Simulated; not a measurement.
Ti5Ge3 under strain — coordination and 47Ti quadrupole coupling

Cell: a COD entry, relaxed with PBE at fixed cell and then changed (z compressed by 3 %, ions relaxed).

```
Ti Ge
1.0
     7.53700    0.00000    0.00000
    -3.76850    6.52723    0.00000
     0.00000    0.00000    5.06631
Ti Ge
10 6
Direct
  0.33333 0.66667 0.00000
  0.66667 0.33333 0.50000
  0.66667 0.33333 0.00000
  0.33333 0.66667 0.50000
  0.24757 0.00000 0.25000
  0.24757 0.24757 0.75000
  0.00000 0.24757 0.25000
  0.75243 0.00000 0.75000
  0.75243 0.75243 0.25000
  0.00000 0.75243 0.75000
  0.60986 0.00000 0.25000
  0.60986 0.60986 0.75000
  0.00000 0.60986 0.25000
  0.39014 0.00000 0.75000
  0.39014 0.39014 0.25000
  0.00000 0.39014 0.75000
```

Sites (sets of like atoms) are named by element and the number of their first atom in this list.

All values are calculated (DFT, PBE, plane waves and PAW, scalar-relativistic, 420 eV cutoff, Γ-centred 6×6×7 k-points, Fermi–Dirac smearing 0.05 eV), not measured.

Q(47Ti) = 302.0 mb.

(1) Order the Ti environments from the weakest to the strongest quadrupole coupling.
A. Ti5: 5 Ge at 2.58–2.75 Å, 10 Ti at 3.15–3.23 Å
B. Ti1: 2 Ti at 2.53 Å, 6 Ge at 2.65 Å

Answers

(1) B (8.15 MHz, η = 0.00), A (23.1 MHz, η = 0.58).

An axis of threefold or higher order runs through Ti1, so V_zz lies along it and η is zero.

With no gap above 0.1 eV, as in a metal, the gradients converge slowly in k; expect changes of a tenth or more on a denser mesh. At this changed cell the PBE pressure is 6 GPa.

The run behind this (16 atoms in its input) took 46 s on 4 threads of Intel Xeon Platinum 8375C (Ice Lake), with a peak memory of 1.5 GiB. The command was `dft run input.yaml --threads 4 --pin off --max-ram 8192MiB --backend cpu --events-out ev --progress --plain --runs-dir out`. The host was shared with other jobs. The program was a development build.
